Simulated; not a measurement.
Theory: DFT PBE, scalar-relativistic, plane waves, PAW. Cutoff 420 eV, Γ-centred meshes of about 0.25 Å⁻¹ or finer for metals and 0.3 Å⁻¹ for insulators (2π included), Gaussian smearing. These runs have no spin polarisation.

Temperature and zero-point effects are left out.

Compare these two cells of LaNbF₃, each relaxed at this level.

1.

```yaml
crystal:
  lattice:
    - [2.00591, -5.52042, 0.00000]
    - [2.00591, 5.52042, 0.00000]
    - [0.00000, 0.00000, 6.82659]
  atoms:
    - { symbol: La, position: [0.20727, 0.79273, 0.25000] }
    - { symbol: La, position: [0.79273, 0.20727, 0.75000] }
    - { symbol: Nb, position: [0.00000, 0.00000, 0.50000] }
    - { symbol: Nb, position: [0.00000, 0.00000, 0.00000] }
    - { symbol: F, position: [0.85759, 0.14241, 0.25000] }
    - { symbol: F, position: [0.14241, 0.85759, 0.75000] }
    - { symbol: F, position: [0.37740, 0.62260, 0.52265] }
    - { symbol: F, position: [0.37740, 0.62260, 0.97735] }
    - { symbol: F, position: [0.62260, 0.37740, 0.02265] }
    - { symbol: F, position: [0.62260, 0.37740, 0.47735] }
```

2.

```yaml
crystal:
  lattice:
    - [3.90749, 0.00000, 0.00000]
    - [0.00000, 3.90749, 0.00000]
    - [0.00000, 0.00000, 16.14498]
  atoms:
    - { symbol: La, position: [0.50000, 0.00000, 0.39334] }
    - { symbol: La, position: [0.00000, 0.50000, 0.60666] }
    - { symbol: Nb, position: [0.00000, 0.50000, 0.97953] }
    - { symbol: Nb, position: [0.50000, 0.00000, 0.02047] }
    - { symbol: F, position: [0.00000, 0.00000, 0.32380] }
    - { symbol: F, position: [0.50000, 0.50000, 0.32380] }
    - { symbol: F, position: [0.50000, 0.50000, 0.67620] }
    - { symbol: F, position: [0.00000, 0.00000, 0.67620] }
    - { symbol: F, position: [0.50000, 0.50000, 0.50000] }
    - { symbol: F, position: [0.00000, 0.00000, 0.50000] }
```

Question: Which form is favoured at zero pressure, and by what margin per atom?

Answer: Cell 2 is lower, by 0.47 eV/atom. Cell 1 has space group Cmcm (No. 63), 15.1 Å³/atom and no gap on its mesh; cell 2 has space group P4/nmm (No. 129), 24.7 Å³/atom and no gap. Counting F atoms around La and Nb (those within 1.25 times the shortest such distance or 1.15 times the sum of covalent radii; a plus sign parts nearer from farther groups; the shortest distance is added where it is long for a bond), cell 1 has La 8, Nb 6 and cell 2 has La 4+4, Nb 4+4+8 from 5.3 Å. In cell 1, La has 8 F at 2.60–2.70 Å and 2 Nb at 2.85 Å; Nb is surrounded by 6 F at 2.32–2.42 Å and 2 La at 2.85 Å; F on a site of symmetry m2m has 2 Nb at 2.32 Å, 2 La at 2.60 Å, 4 F at 2.75 Å and 2 F at 3.02 Å; 1 more site not described. In cell 2, La is surrounded by 4 F at 2.25 Å and 4 F at 2.60 Å; around Nb lie 4 Nb at 2.84 Å; around F on a site of symmetry 2mm lie 2 La at 2.25 Å and 5 F at 2.76–2.84 Å; 1 more site not described. Both come from trial cells of a structure search.

Weakly bound directions are ill-defined at this level, which has no dispersion term (P4/nmm), and this can change margins and order among such cells. A magnetic state wasn't ruled out in cells without spin, among them P4/nmm. Cell 2 has imaginary phonons (to 101i cm⁻¹), so it is a saddle point at this level. A kick in its own cell came back all the same. Other cells relaxed within their symmetry can be saddle points.

Wall times, where recorded: PBE cell relaxation (2 runs, 10 atoms), 35 s to 4.2 min each on one thread; PBE phonon run, 9.1 min on 3 threads. They ran on Intel Xeon Gold 6455B (Sapphire Rapids). Launch command of the longest: `dft run input.yaml --threads 3 --pin off --max-ram 7680MiB --backend cpu --events-out ev --progress --plain --runs-dir out`. This isn't a like-for-like benchmark. The hosts were shared with other jobs. The program was a development build.
